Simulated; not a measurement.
**G0W0 run on TlCl (Pm-3m)**

Theory: G0W0@PBE, full frequency by contour deformation, soft PAW set, first generation, band sums completed (unnamed-code-dev).

Input files:

```yaml
crystal:
  lattice:
    - [3.8, 0.0, 0.0]
    - [0.0, 3.8, 0.0]
    - [0.0, 0.0, 3.8]
  atoms:
    - { symbol: Tl, position: [0.0, 0.0, 0.0] }
    - { symbol: Cl, position: [0.5, 0.5, 0.5] }
basis:
  precision: f64
  xc_grid: 2
kpoints:
  mp_grid: { grid: [4, 4, 4], shift: [0, 0, 0] }
hamiltonian:
  xc: pbe
  dispersion: none
  pseudopotentials: { kind: paw }
magnetization:
  spin_polarized: false
scf:
  lower_state_search: "off"
  max_iter: 200
  occupations: { method: fixed }
  convergence: { dr2_threshold: "1e-10 eV" }
output: {}
gw:
  n_empty_bands: 144
  ecut_chi: 200
  ecutfock_ratio: 2
  qp_bands: [v1, c1]
  screening: { model: contour_deformation }
  band_sum: completed
```

Linearised quasiparticle energies, zero at the top filled Kohn-Sham level among these points. VB is the top filled band, CB the lowest empty one. Points in brackets are given in fractions of the reciprocal vectors. The wave cutoff came out at 420 eV.

| k | band | ε_KS (eV) | Σx − Vxc (eV) | Σc (eV) | Z | ε_QP (eV) |
| --- | --- | --- | --- | --- | --- | --- |
| Γ | VB | -1.66 | -4.28 | 2.38 | 0.72 | -3.02 |
| Γ | CB | 7.72 | 4.49 | -4.48 | 0.79 | 7.73 |
| (0, 0, -0.5) | VB | 0.00 | -2.57 | 0.76 | 0.76 | -1.37 |
| (0, 0, -0.5) | CB | 2.01 | 3.51 | -3.54 | 0.81 | 1.99 |

The gap (direct at k = (0, 0, -0.5)) opens from 2.01 eV to 3.36 eV.

Electronic (ion-clamped) dielectric constant on this mesh, from the head of the inverse dielectric matrix: 5.8.

Soft PAW datasets can miss an all-electron G0W0 gap by more than 5 %. This ran on a trial build of the method. The cell is a model at fixed atoms and needn't be the relaxed known crystal. Spin-orbit coupling is left out. The mesh is coarse, so these are values at the stated settings, not converged ones. The response is still cut, so the gap isn't quite at its basis limit. The build that completes the sums treats q → 0 its own way, which shifts gaps on a coarse mesh by up to tenths of an eV. The gap is read on the mesh, and the crystal's band edges can lie off it. Meshes this coarse can overestimate the dielectric constant by a tenth and more.
